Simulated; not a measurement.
Method: DFT PBE, scalar-relativistic, plane waves, PAW. Cutoff 420 eV, Γ-centred meshes of about 0.25 Å⁻¹ or finer for metals and 0.3 Å⁻¹ for insulators (2π included), Gaussian smearing. No spin polarisation.

Relaxed structures of Hg3GeO, with energies over the first row. Coordination counts Ge or Hg atoms around O (for each partner element, those within 1.25 times its shortest distance or 1.15 times the sum of covalent radii, where it is the nearest in units of that sum or under 1.3; the shortest distance is added where it is long for a bond).

| # | form | sites | V (Å³/atom) | coordination | ΔE (meV/atom) |
| --- | --- | --- | --- | --- | --- |
| 1 | P4/mmm | Ge 1b; Hg 2g, 1c; O 1d | 21.7 | O 4 from 2.2 Å | 0 |
| 2 | Immm | Ge 2c; Hg 2b, 4i; O 2d | 24.0 | O 2 | 57 |

A further structure, relaxed alike:

Space group P6/mmm (No. 191). a = 6.235 Å, b = 6.235 Å, c = 3.760 Å, α = 90.00°, β = 90.00°, γ = 120.00°
```
atom  site  symmetry       x       y       z
  Ge    1b     6/mmm  0.0000  0.0000  0.5000
  Hg    3g       mmm  0.5000  0.0000  0.5000
   O    1a     6/mmm  0.0000  0.0000  0.0000
```

Q: Where does it fall in the ranking, and at what energy?

A: It is the highest, 75 meV/atom above row 1, with space group P6/mmm (No. 191) and 25.3 Å³/atom. Counting Ge or Hg atoms around O, this cell has O 2 and row 1 has O 4 from 2.2 Å. Ge is surrounded by 2 O at 1.88 Å and 6 Hg at 3.12 Å; Hg is surrounded by 4 Hg at 3.12 Å, 2 Ge at 3.12 Å, 4 O at 3.64 Å and 2 Hg at 3.76 Å; around O lie 2 Ge at 1.88 Å and 12 Hg at 3.64 Å.

For metals, differences of a few meV/atom aren't resolved. Weakly bound directions are ill-defined at this level, which has no dispersion term (P4/mmm), and this can change margins and order among such cells. These runs have no spin–orbit coupling, which can matter for Hg. Row 1 has imaginary phonons (to 314i cm⁻¹), so it is a saddle point at this level. Other cells relaxed within their symmetry can be saddle points.

Wall time of the runs, where recorded: PBE cell relaxation (3 runs, 5 to 10 atoms), 61 s to 7.2 min each on one thread; PBE phonon run, 9 min on 3 threads. They ran on Intel Xeon at 2.7 GHz. Launch command of the longest: `dft run input.yaml --threads 3 --pin off --max-ram 7680MiB --backend cpu --events-out ev --progress --plain --runs-dir out`. The times give a sense of scale, and aren't a controlled comparison. The hosts were shared, so the times are rough. The program was a development build.
